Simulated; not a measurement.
# Ni, beta-Sn type: geometry optimisation

All numbers below come from DFT, RPBE, plane waves (420 eV) with PAW, scalar-relativistic. The PAW files were generated under PBE, with cores re-solved for the functional.

k-point mesh 15×15×10, Fermi-Dirac smearing 0.1 eV, no spin polarisation. Cell and atoms relax.

Starting structure:

```
CELL_PARAMETERS angstrom
-2.19107 2.19107 1.19633
2.19107 -2.19107 1.19633
2.19107 2.19107 -1.19633
ATOMIC_POSITIONS crystal
Ni 0.00000 0.00000 0.00000
Ni 0.75000 0.25000 0.50000
```

Q: The pressure at the start is 11.4 GPa. By how much does the volume change?

A: From 11.49 to 11.33 Å³ per atom, -1.4 %. The final cell has a = 2.458 Å, b = 4.383 Å, c = 8.412 Å.

The cell has left the beta-Sn structure type; it ends in Fddd.

Q: How much energy does the relaxation gain?

A: 377.2 meV per atom.

The k-point mesh keeps fewer symmetry operations than the starting structure has, so the cell can leave it.

Spin polarisation is off here; a magnetic state may lie lower.

Run time: the RPBE relaxation behind this (2 atoms in its input) needed 4.3 min (wall time) on 2 threads (processor not recorded). The program was a development build.
